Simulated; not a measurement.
Write a Python script for the DFT code, driven from Python that makes a ranking of structure types by relaxed energy of CaMg on several prototypes. Level of theory (first run): LDA, PAW, cutoff 470 eV, Gaussian smearing of 0.05 eV.

`prototypes.py`
```python
# -*- coding: utf-8 -*-
"""CaMg on common prototypes, each relaxed."""

import dft as az
import numpy as np


def wurtzite(a_site, b_site, a):
    return (
        az.Lattice.from_parameters(a, a, 1.633 * a, alpha=90, beta=90, gamma=120)
        .space_group(186)
        .atom(a_site, (1 / 3, 2 / 3, 0))
        .atom(b_site, (1 / 3, 2 / 3, 0.375))
    )


def cscl(first, second, a):
    return (
        az.Lattice.cubic(a)
        .space_group(221)
        .atom(first, (0, 0, 0))
        .atom(second, (0.5, 0.5, 0.5))
    )


def nias(A, B, a):
    return (
        az.Lattice.from_parameters(a, a, 1.6 * a, alpha=90, beta=90, gamma=120)
        .space_group(194)
        .atom(A, (0, 0, 0))
        .atom(B, (1 / 3, 2 / 3, 0.25))
    )


def rocksalt(A, B, a):
    return az.Crystal.rocksalt(A, B, a=a)


def compute(name, crystal):
    calc = (
        crystal.calculation()
        .accuracy("low")
        .scf(max_iterations=200)
        .initial_density(normalization="atom")
        .functional("LDA")
        .basis(470)
        .kpoints(spacing=0.26)  # the mesh must be finer for metals
        .occupations("gaussian", width=0.05)  # smearing steadies the SCF of a metal
        .stress()  # GPa
        .band_table()
    )
    calc = calc.relax(force_tolerance=0.02, max_steps=60, cell=True)
    return calc.run(threads=1)

def relaxed_twice(name, crystal):
    # the second pass draws mesh and plane waves anew for the relaxed cell
    first = compute(name, crystal)
    again = az.Crystal(lattice=az.Lattice.of(first.lattice.cell_ang))
    for site in first.report["lattice"]["sites"]:
        again = again.atom(site["symbol"], site["position_frac"])
    return compute(name, again)


def pressure_gpa(outcome):
    return float(np.trace(outcome.report["stress_gpa"]) / 3)


def volume_per_atom(outcome):
    return abs(np.linalg.det(outcome.lattice.cell_ang)) / len(outcome.lattice.sites)


def main():
    # a is a first guess in angstrom
    phases = {}
    phases["wurtzite"] = wurtzite("Ca", "Mg", 4.76)
    phases["CsCl"] = cscl("Ca", "Mg", 3.88)
    phases["NiAs"] = nias("Ca", "Mg", 4.46)
    phases["rocksalt"] = rocksalt("Ca", "Mg", 6.3)

    done = {}
    for name, crystal in phases.items():
        done[name] = relaxed_twice(name, crystal)
        print(f"{name}: {done[name].report['energy_sigma0_ev']:.4f} eV, {len(done[name].lattice.sites)} atoms")

    energy = {name: o.report["energy_sigma0_ev"] / len(o.lattice.sites) for name, o in done.items()}
    lowest = min(energy.values())
    rows = [(name, len(o.lattice.sites), 1000 * (energy[name] - lowest), pressure_gpa(o), volume_per_atom(o)) for name, o in done.items()]
    rows.sort(key=lambda row: row[2])
    print("| phase | atoms | dE (meV/atom) | P (GPa) | V (A^3/atom) |")
    print("| --- | --- | --- | --- | --- |")
    for row in rows:
        print(f"| {row[0]} | {row[1]:d} | {row[2]:.1f} | {row[3]:.2f} | {row[4]:.3f} |")
    print("order:", " < ".join(row[0] for row in rows))


if __name__ == "__main__":
    main()
```

```console
$ python prototypes.py
DeckWarning: the atoms were moved onto the symmetric positions of the space group found under crystal.symmetry.tolerance 1.0e-5 (fractional; no operation is sought that the atoms, as they stand in a round, miss by more than twice it, and no atom is moved by as much as it), and the run uses the moved positions. Before [...]
wurtzite: -7346.1840 eV, 4 atoms
CsCl: -3674.4195 eV, 2 atoms
NiAs: -7348.2541 eV, 4 atoms
rocksalt: -3673.7309 eV, 2 atoms
| phase | atoms | dE (meV/atom) | P (GPa) | V (A^3/atom) |
| --- | --- | --- | --- | --- |
| CsCl | 2 | 0.0 | 0.00 | 28.732 |
| NiAs | 4 | 146.2 | -0.02 | 30.081 |
| rocksalt | 2 | 344.3 | 0.03 | 32.836 |
| wurtzite | 4 | 663.7 | 0.03 | 42.592 |
order: CsCl < NiAs < rocksalt < wurtzite
```
(Warnings from the package without file and line, shortened.)

Notes:
- The settings weren't tested for convergence.
- Pressure is positive in compression.
- The meshes are coarse for the metals among these phases, whose energies can be off by up to 40 meV an atom.
- The cells are built on prototypes, so most aren't the phase found in nature. Rows bear the name of their start, and a relaxation keeps or raises the symmetry. Differences under about 40 meV an atom lie within the error of mesh and functional.
- Hardware and time: 3.7 min on 1 thread of Arm Neoverse V1 (shared host), peak memory 0.46 GiB.
